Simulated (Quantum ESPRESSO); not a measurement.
# LiF (Griceite): modes at Γ and the response to a field, part 4 of 5

Aim: the zone-centre modes of LiF (Griceite).

Quantum ESPRESSO 7.5; DFT PBE, scalar-relativistic, plane waves, GBRV ultrasoft pseudopotentials.

So far. Step 6 (Zone-centre analysis): The rule moves no optical mode by more than 0.1 cm⁻¹. Step 8 (Modes along a direction of q (1 0 0)): The field moves one mode, from 269 to 620 cm⁻¹; the others stay.

**10. Linear response at Γ, volume × 0.94**

It starts from a fresh copy of the ground state of step 9.

Contents of ph.in:

```
phonons
&INPUTPH
  prefix = 'x'
  outdir = './tmp'
  fildyn = 's.dyn'
  tr2_ph = 1.0d-18
  epsil  = .true.
/
0.000000000000 0.000000000000 0.000000000000
```

On the command line:

```bash
> OMP_NUM_THREADS=1 mpirun -n 4 ph.x -nk 4 -in ph.in > ph.out
```

Log:

```text
[banners, grids, parts of the stress and lines that vanish by symmetry left out]
[banner, memory and clock lines left out]
Program PHONON v.7.5

     ./tmp/x.save/

     IMPORTANT: XC functional enforced from input :
     Exchange-correlation= PBE
                           (   1   4   3   4   0   0   0)
     Any further DFT definition will be discarded
     Please, verify this is what you really want

     G-vector sticks info

     Reading collected, re-writing distributed wavefunctions in ./tmp/

     Number and degeneracy of irreps per q-point
       N         xq(1)         xq(2)         xq(3)   N irreps
       1   0.000000000   0.000000000   0.000000000       2
        3   3

     Calculation of q =    0.0000000   0.0000000   0.0000000

     phonons

     bravais-lattice index     =            0
     lattice parameter (alat)  =       5.3223  a.u.
     unit-cell volume          =     106.6063 (a.u.)^3
     number of atoms/cell      =            2
     number of atomic types    =            2
     kinetic-energy cut-off    =      55.0000  Ry
     charge density cut-off    =     440.0000  Ry
     convergence threshold     =      1.0E-18
     beta                      =       0.7000
     number of iterations used =            4
     Exchange-correlation= PBE
                           (   1   4   3   4   0   0   0)

     celldm(1)=    5.32230  celldm(2)=    0.00000  celldm(3)=    0.00000
     celldm(4)=    0.00000  celldm(5)=    0.00000  celldm(6)=    0.00000

     crystal axes: (cart. coord. in units of alat)
               a(1) = ( -0.7071  0.0000  0.7071 )
               a(2) = (  0.0000  0.7071  0.7071 )
               a(3) = ( -0.7071  0.7071  0.0000 )

     reciprocal axes: (cart. coord. in units 2 pi/alat)
               b(1) = ( -0.7071 -0.7071  0.7071 )
               b(2) = (  0.7071  0.7071  0.7071 )
               b(3) = ( -0.7071  0.7071 -0.7071 )

     Atoms inside the unit cell:

     Cartesian axes

     site n.  atom      mass           positions (alat units)
        1  Li      6.9400   tau(    1) = (    0.00000    0.00000    0.00000  )
        2  F      18.9984   tau(    2) = (   -0.70711    0.70711    0.70711  )

     Computing dynamical matrix for
                    q = (   0.0000000   0.0000000   0.0000000 )

     49 Sym.Ops. (with q -> -q+G )

     G cutoff =  315.7124  (  16529 G-vectors)     FFT grid: ( 36, 36, 36)
     G cutoff =  157.8562  (   5961 G-vectors)  smooth grid: ( 25, 25, 25)
     number of k points=    72
                       cart. coord. in units 2pi/alat
        k(    1) = (   0.0000000   0.0000000   0.0000000), wk =   0.0011574
        k(    2) = (  -0.0589256   0.0589256  -0.0589256), wk =   0.0092593
        k(    3) = (  -0.1178511   0.1178511  -0.1178511), wk =   0.0092593
        [... further k-points left out ...]

     PseudoPot. # 1 for Li read from file:
     ./pseudo/Li.upf
     Pseudo is Ultrasoft, Zval =  3.0
     Using radial grid of  751 points,  5 beta functions with:
                l(1) =   0
                l(2) =   0
                l(3) =   0
                l(4) =   1
                l(5) =   1
     Q(r) pseudized with 10 coefficients,  rinner =    1.150   1.150   1.150

     PseudoPot. # 2 for F  read from file:
     ./pseudo/F.upf
     Pseudo is Ultrasoft, Zval =  7.0
     Using radial grid of  799 points,  4 beta functions with:
                l(1) =   0
                l(2) =   0
                l(3) =   1
                l(4) =   1
     Q(r) pseudized with  8 coefficients,  rinner =    0.950   0.950   0.950

     Mode symmetry, O_h (m-3m)  point group:

     Electric field:
     Dielectric constant
     Born effective charges as d Force / d E

     Atomic displacements:
     There are    2 irreducible representations

     Representation     1      3 modes -  To be done

     Representation     2      3 modes -  To be done

     Alpha used in Ewald sum =   2.8000

     Electric Fields Calculation

      iter #   1   av.it.:   5.9
      thresh= 1.000E-02 alpha_mix =  0.700 |ddv_scf|^2 =  2.288E-08

      iter #   2   av.it.:  10.2
      thresh= 1.513E-05 alpha_mix =  0.700 |ddv_scf|^2 =  2.122E-09

      iter #   3   av.it.:   9.4
      thresh= 4.607E-06 alpha_mix =  0.700 |ddv_scf|^2 =  1.738E-11

      iter #   4   av.it.:  10.0
      thresh= 4.169E-07 alpha_mix =  0.700 |ddv_scf|^2 =  7.815E-14

      iter #   5   av.it.:  10.8
      thresh= 2.796E-08 alpha_mix =  0.700 |ddv_scf|^2 =  1.971E-16

      iter #   6   av.it.:  10.4
      thresh= 1.404E-09 alpha_mix =  0.700 |ddv_scf|^2 =  5.210E-18

      iter #   7   av.it.:  10.4
      thresh= 2.282E-10 alpha_mix =  0.700 |ddv_scf|^2 =  7.763E-20

     End of electric fields calculation

          Dielectric constant in cartesian axis

          (       2.059608079      -0.000000000      -0.000000000 )
          (      -0.000000000       2.059608079       0.000000000 )
          (      -0.000000000       0.000000000       2.059608079 )

          Effective charges (d Force / dE) in cartesian axis without acoustic sum rule applied (asr)

           atom    1  Li    Mean Z*:        1.04598
      Ex  (        1.04598        0.00000        0.00000 )
      Ey  (        0.00000        1.04598       -0.00000 )
      Ez  (        0.00000       -0.00000        1.04598 )
           atom    2  F     Mean Z*:       -1.04483
      Ex  (       -1.04483        0.00000        0.00000 )
      Ey  (        0.00000       -1.04483       -0.00000 )
      Ez  (        0.00000       -0.00000       -1.04483 )

          Effective charges Sum: Mean:        0.00115
              0.00115        0.00000        0.00000
              0.00000        0.00115       -0.00000
              0.00000       -0.00000        0.00115

          Effective charges (d Force / dE) in cartesian axis with asr applied:
           atom    1  Li    Mean Z*:        1.04541
      E*x (        1.04541       -0.00000       -0.00000 )
      E*y (       -0.00000        1.04541        0.00000 )
      E*z (       -0.00000        0.00000        1.04541 )
           atom    2  F     Mean Z*:       -1.04541
      E*x (       -1.04541        0.00000        0.00000 )
      E*y (        0.00000       -1.04541       -0.00000 )
      E*z (        0.00000       -0.00000       -1.04541 )

     Representation #   1 modes #   1   2   3

     Self-consistent Calculation

      iter #   1   av.it.:   7.0
      thresh= 1.000E-02 alpha_mix =  0.700 |ddv_scf|^2 =  1.807E-06

      iter #   2   av.it.:  11.1
      thresh= 1.344E-04 alpha_mix =  0.700 |ddv_scf|^2 =  5.555E-09

      iter #   3   av.it.:  11.0
      thresh= 7.453E-06 alpha_mix =  0.700 |ddv_scf|^2 =  1.484E-10

      iter #   4   av.it.:   9.7
      thresh= 1.218E-06 alpha_mix =  0.700 |ddv_scf|^2 =  1.003E-13

      iter #   5   av.it.:  10.9
      thresh= 3.167E-08 alpha_mix =  0.700 |ddv_scf|^2 =  1.285E-15

      iter #   6   av.it.:  10.7
      thresh= 3.585E-09 alpha_mix =  0.700 |ddv_scf|^2 =  2.136E-17

      iter #   7   av.it.:  10.9
      thresh= 4.622E-10 alpha_mix =  0.700 |ddv_scf|^2 =  7.404E-20

     End of self-consistent calculation

     Convergence has been achieved

     Representation #   2 modes #   4   5   6

     Self-consistent Calculation

      iter #   1   av.it.:   5.7
      thresh= 1.000E-02 alpha_mix =  0.700 |ddv_scf|^2 =  1.757E-07

      iter #   2   av.it.:  10.6
      thresh= 4.192E-05 alpha_mix =  0.700 |ddv_scf|^2 =  9.208E-09

      iter #   3   av.it.:  10.9
      thresh= 9.596E-06 alpha_mix =  0.700 |ddv_scf|^2 =  5.309E-11

      iter #   4   av.it.:  10.5
      thresh= 7.286E-07 alpha_mix =  0.700 |ddv_scf|^2 =  1.433E-12

      iter #   5   av.it.:  10.5
      thresh= 1.197E-07 alpha_mix =  0.700 |ddv_scf|^2 =  9.877E-15

      iter #   6   av.it.:  10.7
      thresh= 9.938E-09 alpha_mix =  0.700 |ddv_scf|^2 =  4.020E-17

      iter #   7   av.it.:  10.1
      thresh= 6.340E-10 alpha_mix =  0.700 |ddv_scf|^2 =  2.280E-18

      iter #   8   av.it.:  10.9
      thresh= 1.510E-10 alpha_mix =  0.700 |ddv_scf|^2 =  1.187E-20

     End of self-consistent calculation

     Convergence has been achieved

     Number of q in the star =    1
     List of q in the star:
          1   0.000000000   0.000000000   0.000000000

          Dielectric constant in cartesian axis

          (       2.059608079      -0.000000000      -0.000000000 )
          (      -0.000000000       2.059608079       0.000000000 )
          (      -0.000000000       0.000000000       2.059608079 )

          Effective charges (d Force / dE) in cartesian axis without acoustic sum rule applied (asr)

           atom    1  Li    Mean Z*:        1.04598
      Ex  (        1.04598        0.00000        0.00000 )
      Ey  (        0.00000        1.04598       -0.00000 )
      Ez  (        0.00000       -0.00000        1.04598 )
           atom    2  F     Mean Z*:       -1.04483
      Ex  (       -1.04483        0.00000        0.00000 )
      Ey  (        0.00000       -1.04483       -0.00000 )
      Ez  (        0.00000       -0.00000       -1.04483 )

          Effective charges Sum: Mean:        0.00115
              0.00115        0.00000        0.00000
              0.00000        0.00115       -0.00000
              0.00000       -0.00000        0.00115

          Effective charges (d Force / dE) in cartesian axis with asr applied:
           atom    1  Li    Mean Z*:        1.04541
      E*x (        1.04541       -0.00000       -0.00000 )
      E*y (       -0.00000        1.04541        0.00000 )
      E*z (       -0.00000        0.00000        1.04541 )
           atom    2  F     Mean Z*:       -1.04541
      E*x (       -1.04541        0.00000        0.00000 )
      E*y (        0.00000       -1.04541       -0.00000 )
      E*z (        0.00000       -0.00000       -1.04541 )

     Diagonalizing the dynamical matrix

     q = (    0.000000000   0.000000000   0.000000000 )

 **************************************************************************
     freq (    1) =      -0.158046 [THz] =      -5.271853 [cm-1]
     freq (    2) =      -0.158046 [THz] =      -5.271853 [cm-1]
     freq (    3) =      -0.158046 [THz] =      -5.271853 [cm-1]
     freq (    4) =       9.640609 [THz] =     321.576094 [cm-1]
     freq (    5) =       9.640609 [THz] =     321.576094 [cm-1]
     freq (    6) =       9.640609 [THz] =     321.576094 [cm-1]
 **************************************************************************

     Mode symmetry, O_h (m-3m)  point group:

     freq (   1-   3) =         -5.3  [cm-1]   --> T_1u G_15  G_4- I
     freq (   4-   6) =        321.6  [cm-1]   --> T_1u G_15  G_4- I
```

Wall time 21 s (4 MPI ranks of Arm Neoverse V2, shared host).

Read from the output:

```
miss of the charge sum rule                                       : 0.001150 e
largest acoustic frequency at the zone centre before the sum rule : -5.27 cm⁻¹
highest optical zone-centre mode (no LO-TO term)                  : 321.6 cm⁻¹
lowest optical zone-centre mode                                   : 321.6 cm⁻¹
mean high-frequency dielectric constant                           : 2.060
largest Born charge in size (third of the trace)                  : 1.046 e
```

Born charge (rows field, columns displacement), before the sum rule (e), principal values of the symmetric part by kind of site:

```
atom  atoms with these values    low  middle   high   mean
 Li1                        1   1.05    1.05   1.05   1.05
  F2                        1  -1.04   -1.04  -1.04  -1.04
```

In full for F2:

```
-1.04  0.00  0.00
 0.00 -1.04  0.00
 0.00  0.00 -1.04
```

High-frequency dielectric tensor:

```
2.06 0.00 0.00
0.00 2.06 0.00
0.00 0.00 2.06
```

The highest optical mode without the LO-TO term lies at 321.6 cm⁻¹.

**11. Self-consistent run for the response, volume × 0.97**

Contents of scf.in:

```
&CONTROL
  calculation = 'scf'
  prefix      = 'x'
  outdir      = './tmp'
  pseudo_dir  = './pseudo'
  tprnfor     = .true.
  tstress     = .true.
/
&SYSTEM
  ibrav       = 0
  nat         = 2
  ntyp        = 2
  ecutwfc     = 55.0
  ecutrho     = 440.0
  occupations = 'fixed'
  nbnd        = 7
/
&ELECTRONS
  conv_thr         = 1.0d-12
  mixing_beta      = 0.7
  electron_maxstep = 100
/
ATOMIC_SPECIES
 Li      6.9400  Li.upf
 F      18.9984  F.upf
CELL_PARAMETERS angstrom
    -2.012488687    0.000000000    2.012488687
     0.000000000    2.012488687    2.012488687
    -2.012488687    2.012488687    0.000000000
ATOMIC_POSITIONS crystal
 Li     0.000000000   0.000000000   0.000000000
 F      0.500000000   0.500000000   0.500000000
K_POINTS automatic
 12 12 12 0 0 0
```

On the command line:

```bash
> OMP_NUM_THREADS=1 mpirun -n 4 pw.x -nk 4 -in scf.in > scf.out
```

Log:

```text
[banners, grids, parts of the stress and lines that vanish by symmetry left out]
[banner, memory and clock lines left out]
Program PWSCF v.7.5

[...]
kinetic-energy cutoff     =      55.0000  Ry
     charge density cutoff     =     440.0000  Ry
     scf convergence threshold =      1.0E-12
[...]
Exchange-correlation=  SLA  PW   PBX  PBC
                           (   1   4   3   4   0   0   0)
[...]
48 Sym. Ops., with inversion, found
[...]
number of k points=    72
[...]
End of self-consistent calculation
[...]
highest occupied, lowest unoccupied level (ev):     0.8863    9.9723
!    total energy              =     -63.36485456 Ry
[...]
convergence has been achieved in  10 iterations
[...]
atom    1 type  1   force =     0.00000000    0.00000000   -0.00000000
     atom    2 type  2   force =     0.00000000    0.00000000    0.00000000
     Total force =     0.000000     Total SCF correction =     0.000000
[...]
total   stress  (Ry/bohr**3)                   (kbar)     P=       21.69
[...]
XML data file, charge density, pseudopotentials, collected wavefunctions
```

Wall time 2.1 s (4 MPI ranks).

Numbers from this step:

```yaml
volume_per_atom: 8.151 Å³
pressure: 2.169 GPa
gap_on_the_k_mesh: 9.086 eV
```

**12. Zone-centre response, volume × 0.97**

It starts from a fresh copy of the ground state of step 11.

ph.in is that of step 10.

On the command line:

```bash
> OMP_NUM_THREADS=1 mpirun -n 4 ph.x -nk 4 -in ph.in > ph.out
```

Log:

```text
[banners, grids, parts of the stress and lines that vanish by symmetry left out]
[banner, memory and clock lines left out]
Program PHONON v.7.5

[...]
Exchange-correlation= PBE
                           (   1   4   3   4   0   0   0)
[...]
kinetic-energy cut-off    =      55.0000  Ry
     charge density cut-off    =     440.0000  Ry
     convergence threshold     =      1.0E-18
[...]
Exchange-correlation= PBE
                           (   1   4   3   4   0   0   0)
[...]
q = (   0.0000000   0.0000000   0.0000000 )
     49 Sym.Ops. (with q -> -q+G )
     G cutoff =  322.3945  (  17153 G-vectors)     FFT grid: ( 36, 36, 36)
     G cutoff =  161.1972  (   5985 G-vectors)  smooth grid: ( 25, 25, 25)
     number of k points=    72
[...]
Mode symmetry, O_h (m-3m)  point group:
[...]
Dielectric constant
[...]
End of electric fields calculation
          Dielectric constant in cartesian axis
[...]
Ey  (        0.00000        1.04927        0.00000 )
      Ez  (       -0.00000        0.00000        1.04927 )
           atom    2  F     Mean Z*:       -1.04815
      Ex  (       -1.04815       -0.00000       -0.00000 )
      Ey  (       -0.00000       -1.04815       -0.00000 )
      Ez  (        0.00000        0.00000       -1.04815 )
          Effective charges Sum: Mean:        0.00111
[...]
Effective charges (d Force / dE) in cartesian axis with asr applied:
           atom    1  Li    Mean Z*:        1.04871
[...]
atom    2  F     Mean Z*:       -1.04871
[...]
q = (    0.000000000   0.000000000   0.000000000 )
[...]
freq (    1) =      -0.136081 [THz] =      -4.539177 [cm-1]
     freq (    2) =      -0.136081 [THz] =      -4.539177 [cm-1]
     freq (    3) =      -0.136081 [THz] =      -4.539177 [cm-1]
     freq (    4) =       8.844981 [THz] =     295.036811 [cm-1]
     freq (    5) =       8.844981 [THz] =     295.036811 [cm-1]
     freq (    6) =       8.844981 [THz] =     295.036811 [cm-1]
[...]
Mode symmetry, O_h (m-3m)  point group:
     freq (   1-   3) =         -4.5  [cm-1]   --> T_1u G_15  G_4- I
     freq (   4-   6) =        295.0  [cm-1]   --> T_1u G_15  G_4- I
```

The job ended after 22 s (4 MPI ranks).

Numbers from this step:

```yaml
miss_of_the_charge_sum_rule: 0.001120 e
largest_acoustic_frequency_at_the_zone_centre_before_the_sum_rule: -4.54 cm⁻¹
highest_optical_zone_centre_mode_no_lo_to_term: 295.0 cm⁻¹
lowest_optical_zone_centre_mode: 295.0 cm⁻¹
mean_high_frequency_dielectric_constant: 2.050
largest_born_charge_in_size_third_of_the_trace: 1.049 e
```

Born charge (rows field, columns displacement), before the sum rule (e), principal values of the symmetric part by kind of site:

```
atom  atoms with these values    low  middle   high   mean
 Li1                        1   1.05    1.05   1.05   1.05
  F2                        1  -1.05   -1.05  -1.05  -1.05
```

In full for Li1:

```
1.05 0.00 0.00
0.00 1.05 0.00
0.00 0.00 1.05
```

The highest optical mode without the LO-TO term lies at 295.0 cm⁻¹, -26.5 from the run before.

**13. Ground state, volume × 1.03**

Edit scf.in of step 11 so:

```diff
@@ -26,5 +26,5 @@
 CELL_PARAMETERS angstrom
-    -2.012488687    0.000000000    2.012488687
-     0.000000000    2.012488687    2.012488687
-    -2.012488687    2.012488687    0.000000000
+    -2.053155981    0.000000000    2.053155981
+     0.000000000    2.053155981    2.053155981
+    -2.053155981    2.053155981    0.000000000
 ATOMIC_POSITIONS crystal
```

On the command line:

```bash
> OMP_NUM_THREADS=1 mpirun -n 4 pw.x -nk 4 -in scf.in > scf.out
```

Log:

```text
[banners, grids, parts of the stress and lines that vanish by symmetry left out]
[banner, memory and clock lines left out]
Program PWSCF v.7.5

[...]
kinetic-energy cutoff     =      55.0000  Ry
     charge density cutoff     =     440.0000  Ry
     scf convergence threshold =      1.0E-12
[...]
Exchange-correlation=  SLA  PW   PBX  PBC
                           (   1   4   3   4   0   0   0)
[...]
48 Sym. Ops., with inversion, found
[...]
number of k points=    72
[...]
End of self-consistent calculation
[...]
highest occupied, lowest unoccupied level (ev):     0.4263    8.9990
!    total energy              =     -63.36488153 Ry
[...]
convergence has been achieved in  12 iterations
[...]
atom    1 type  1   force =     0.00000000    0.00000000    0.00000000
     atom    2 type  2   force =     0.00000000    0.00000000    0.00000000
     Total force =     0.000000     Total SCF correction =     0.000000
[...]
total   stress  (Ry/bohr**3)                   (kbar)     P=      -18.80
[...]
XML data file, charge density, pseudopotentials, collected wavefunctions
```

Elapsed: 2.4 s, on 4 MPI ranks; 9.4 s of CPU time.

Read from the output:

```
volume per atom   : 8.655 Å³
pressure          : -1.880 GPa
gap on the k-mesh : 8.573 eV
```

(Continued in part 5 of 5.)

[Host names and launcher messages were left out of these logs when they were recorded.]

[Logs are printed without paths, hosts, clocks, repeated set-up lines and the standing remarks that a program may print on its own settings, such as how far it seeks lower states.]

[Hosts, paths, dates, database ids (printed as entryN), source tags and the programs' standing remarks are cut or masked in the printed files.]
